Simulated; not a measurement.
# Ti₄AlN₃ under strain: Electric field gradients

The cell is an entry of the Crystallography Open Database (COD), relaxed with PBE at fixed cell and then changed (z compressed by 2 %, ions relaxed).

```
Ti Al N
1.0
     2.99100    0.00000    0.00000
    -1.49550    2.59028    0.00000
     0.00000    0.00000   22.92808
Ti Al N
8 2 6
Direct
  0.00000 0.00000 0.15523
  0.00000 0.00000 0.65523
  0.00000 0.00000 0.34477
  0.00000 0.00000 0.84477
  0.33333 0.66667 0.05416
  0.66667 0.33333 0.55416
  0.33333 0.66667 0.44584
  0.66667 0.33333 0.94584
  0.33333 0.66667 0.25000
  0.66667 0.33333 0.75000
  0.00000 0.00000 0.00000
  0.00000 0.00000 0.50000
  0.66667 0.33333 0.10623
  0.33333 0.66667 0.60623
  0.66667 0.33333 0.39377
  0.33333 0.66667 0.89377
```

Atoms are numbered from 1 in the order listed; like atoms form one site, named after its first atom.

The numbers come from a DFT calculation (PBE, plane waves and PAW, scalar-relativistic, 420 eV cutoff, Γ-centred 14×14×2 k-points, Fermi–Dirac smearing 0.05 eV).

Conventions: |V_zz| ≥ |V_yy| ≥ |V_xx|, η = (V_xx − V_yy)/V_zz, C_Q = eQV_zz/h.

⁴⁹Ti: I = 7/2, Q = 247.0 mb; Al-27: I = 5/2, Q = 146.6 mb; ¹⁴N: I = 1, Q = 20.44 mb. Quadrupole moments are those of Pyykkö's year-2017 table.

| site | atoms (order as listed) | first shell | V_xx, V_yy, V_zz (10²¹ V/m²) | η | C_Q (MHz) |
| --- | --- | --- | --- | --- | --- |
| Ti1 | 1, 2, 3, 4 | 3 N at 2.06 Å | -0.67, -0.67, 1.34 | 0.00 | 7.97 |
| Ti5 | 5, 6, 7, 8 | 6 N at 2.10–2.13 Å | 0.20, 0.20, -0.40 | 0.00 | -2.40 |
| Al | 9, 10 | 6 Ti at 2.78 Å | 2.28, 2.28, -4.56 | 0.00 | -16.2 |
| N11 | 11, 12 | 6 Ti at 2.13 Å | 0.23, 0.23, -0.47 | 0.00 | -0.230 |
| N13 | 13, 14, 15, 16 | 6 Ti at 2.06–2.10 Å | -0.017, -0.017, 0.034 | 0.00 | 0.017 |

An axis of threefold or higher order runs through Ti1, Ti5, Al, N11 and N13, so V_zz lies along it and η is zero.

The run finds no gap above 0.1 eV (a metal, or nearly one), so the gradients can move by 10 % or more with the k-mesh. At this changed cell the PBE pressure is 5 GPa.

Run time: the run behind this (16 atoms in its input) took 28 s (wall time) on 4 threads of Intel Xeon Platinum 8259CL (Skylake/Cascade Lake), with a peak memory of 1.1 GiB. The command was `dft run input.yaml --threads 4 --pin off --max-ram 8192MiB --backend cpu --events-out ev --progress --plain --runs-dir out`. The host was shared, and the program was a development build.
